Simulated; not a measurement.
Level of theory: DFT PBE, scalar-relativistic, plane waves, PAW. Each cell gets a short relaxation within its symmetry: 420 eV, a coarse mesh through Γ, smearing of 0.15 eV, at most 16 steps to 0.08 eV/Å and 0.8 GPa. Magnetic atoms start with parallel moments. Energies are free energies per atom, good to about 0.1 eV/atom between metallic cells, end volumes are rough, and groups of ends are read at 0.1 Å.

The elements of OsBr4 can share one set of fixed sites in Pm-3m (No. 221) in more than one way. Two unrelaxed cells with guessed sizes:

First order: Os on 1a; Br on 3d and 1b.

```
Os Br
1.0
     5.63474    0.00000    0.00000
     0.00000    5.63474    0.00000
     0.00000    0.00000    5.63474
Os Br
1 4
Cartesian
  0.0000 0.0000 0.0000
  2.8174 0.0000 0.0000
  0.0000 2.8174 0.0000
  0.0000 0.0000 2.8174
  2.8174 2.8174 2.8174
```

Second order: Os on 1b; Br on 3d and 1a.

```
Os Br
1.0
     5.29659    0.00000    0.00000
     0.00000    5.29659    0.00000
     0.00000    0.00000    5.29659
Os Br
1 4
Direct
  0.50000 0.50000 0.50000
  0.50000 0.00000 0.00000
  0.00000 0.50000 0.00000
  0.00000 0.00000 0.50000
  0.00000 0.00000 0.00000
```

Problem. Which order of the elements ends lower, and by how much?

Solution. The first ends lower, by about 0.84 eV/atom. Both keep their space group. The first ends at 27.4 Å³/atom with a = 5.152 Å. Os is surrounded by 6 Br at 2.58 Å; around Br on a site of symmetry 4/mmm lie 2 Os at 2.58 Å and 12 Br at 3.64 Å; Br on a site of symmetry m-3m is surrounded by 12 Br at 3.64 Å (long contacts). The second ends at 30.6 Å³/atom with a = 5.351 Å. Os is surrounded by 12 Br at 3.78 Å (long contacts); around Br on a site of symmetry 4/mmm lie 2 Br at 2.68 Å, 4 Os at 3.78 Å and 8 Br at 3.78 Å; Br on a site of symmetry m-3m has 6 Br at 2.68 Å. The lowest end of the whole screen lies 0.57 eV/atom under the better of the two.

Spin–orbit coupling, which can matter for Os, is left out. Other magnetic orders may lie lower. Both are trial structures, held by their symmetry.

Of two of the runs behind this (PBE cell relaxation; inputs of 5 atoms), the shorter needed 7.7 s of wall time and the longer 16 s, on one thread of Arm Neoverse V2. Launch command: `dft run input.yaml --threads 1 --pin off --max-ram 2560MiB --backend cpu --events-out ev --progress --plain --runs-dir out`. The hosts were shared with other jobs. The program was a development build.
